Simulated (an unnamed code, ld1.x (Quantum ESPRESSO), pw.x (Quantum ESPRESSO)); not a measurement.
V: does the RRKJ potential hold in the solid?

* Element: V (Z = 23)
* Generator: ld1.x (Quantum ESPRESSO) 7.5
* Type: norm-conserving RRKJ (Kleinman–Bylander form)
* Functional: PBEsol
* Relativity: scalar-relativistic
* Frozen core: [Ne] 3s2
* Valence charge: 11
* Reference configuration: 3p6 3d3 4s2 4p0
* Partial waves: 3p (bound): rc 1.20 bohr; 3d (bound): rc 1.20 bohr; 4s (bound): rc 3.05 bohr
* Local potential: the s channel
* Core correction: Bessel-smoothed model core, default radius (core density twice the valence density)

Atomic tests: cutoffs needed: 100 Ry and 140 Ry (the cutoffs (Ry, on a coarse ladder) from which the occupation-weighted sum of valence levels, in a spherical-Bessel basis at the reference potential, stays within 10 and 1 mRy of its value at 400 Ry); ghost test: no extra level below or beside the all-electron valence levels (p, d, s, f tested) (spherical-Bessel basis up to 400 Ry, 20 bohr box); configuration tests: 1 of 7 tests not solved or not reliable.

Crystal test: bcc V in pw.x 7.5, no spin, 16³ k-points, Fermi–Dirac smearing 0.01 Ry, cutoffs 170/680 Ry. The reference is all-electron LAPW (unnamed code) with the same functional, mesh and smearing; V0 and B0 come from Birch–Murnaghan fits to the pressures at five volumes. Errors are pseudo minus all-electron; Δ is the rms difference of the E(V) curves that follow from these fits, minima aligned, over ±6 % about the mean V0. Mesh and smearing are coarse, so the numbers serve the comparison and aren't converged zero-temperature values; the lattice is a test structure that the element need not adopt.

All-electron: a0 = 2.962 Å (V0 = 12.99 Å³/atom), B0 = 194.1 GPa.

Problem. How far does the potential miss the all-electron equation of state?

Solution. mean pressure error (GPa): +49.30. The pressure does not cross zero within the volumes sampled, so no fit is given. The largest radius (3.05 bohr) exceeds half the bond length (2.42 bohr), so the spheres overlap, which is one possible source of error among others. This is a poor potential for the solid. Atomic configuration tests: 1 of 7 tests not solved or not reliable.

```json
{"V (Å³/atom)": "12.276", "P all-electron (GPa)": "12.20", "P pseudo (GPa)": "67.70"}
{"V (Å³/atom)": "12.599", "P all-electron (GPa)": "6.29", "P pseudo (GPa)": "58.44"}
{"V (Å³/atom)": "12.922", "P all-electron (GPa)": "1.03", "P pseudo (GPa)": "50.07"}
{"V (Å³/atom)": "13.245", "P all-electron (GPa)": "-3.64", "P pseudo (GPa)": "42.56"}
{"V (Å³/atom)": "13.568", "P all-electron (GPa)": "-7.79", "P pseudo (GPa)": "35.81"}
```

Problem. At the middle volume, how do free energy and pressure move when the wave cutoff is lowered (ecutrho kept at four times it)?

Solution.

```
cutoff (Ry)  shift of F (meV/atom)  shift of P (GPa)
         76                +1899.3           -117.73
        102                  +24.2             -5.87
        136                   +9.1             -0.61
```

The run at the middle volume (145 k-points, 8 iterations) took about 79 s on one core of a shared host (Intel(R) Xeon(R) 6975P-C, 192 threads, 378 GiB, load 140).
